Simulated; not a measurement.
Method: DFT PBE, scalar-relativistic, plane waves, PAW. All cells share a 420 eV cutoff and Γ-centred k meshes spaced about 0.3 Å⁻¹ or finer (0.25 for metals, 2π included). No spin polarisation.

Temperature and zero-point effects are left out.

Two relaxed structures of YLuO:

A.

```xyz
6
Lattice="3.6459 0.0000 0.0000 -1.8229 3.1574 0.0000 0.0000 0.0000 11.9801" Properties=species:S:1:pos:R:3 pbc="T T T"
Y     1.8229    1.0525    4.5420
Y     0.0000    2.1050    7.4381
Lu    0.0000    2.1050    1.4568
Lu    1.8229    1.0525   10.5233
O     1.8229    1.0525    0.9144
O     0.0000    2.1050   11.0657
```

B.

```xyz
6
Lattice="3.6894 0.0000 0.0000 -1.8447 3.1951 0.0000 0.0000 0.0000 11.8566" Properties=species:S:1:pos:R:3 pbc="T T T"
Y     0.0000    2.1301    1.4888
Y     1.8447    1.0650   10.3679
Lu    1.8447    1.0650    4.5556
Lu    0.0000    2.1301    7.3010
O     1.8447    1.0650    0.9286
O     0.0000    2.1301   10.9280
```

Question: Which arrangement of the elements on these sites is preferred, and by what margin?

Answer: They are level within the accuracy (4 meV/atom apart, with A the lower in these runs). The two share one framework of sites and differ in which element sits where. A has space group P-3m1 (No. 164), 23.0 Å³/atom and no gap on its mesh; B has space group P-3m1 (No. 164), 23.3 Å³/atom and no gap. Counting O atoms around Lu and Y (those within 1.25 times the shortest such distance or 1.15 times the sum of covalent radii; a plus sign parts nearer from farther groups; the shortest distance is added where it is long for a bond), A has Y 1 from 3.6 Å, Lu 3+1 and B has Y 3+1, Lu 1 from 3.6 Å. Both come from invented guesses.

For metals, differences of a few meV/atom aren't resolved.

Wall times, where recorded: PBE cell relaxation (12 runs, 3 to 6 atoms), 24 s to 6.4 min each on one thread; PBE phonon run, 14 min on 3 threads. They ran on Intel Xeon at 2.7 GHz. Launch command of the longest: `dft run input.yaml --threads 3 --pin off --max-ram 7680MiB --backend cpu --events-out ev --progress --plain --runs-dir out`. This isn't a like-for-like benchmark. The hosts were shared, and the program was a development build.
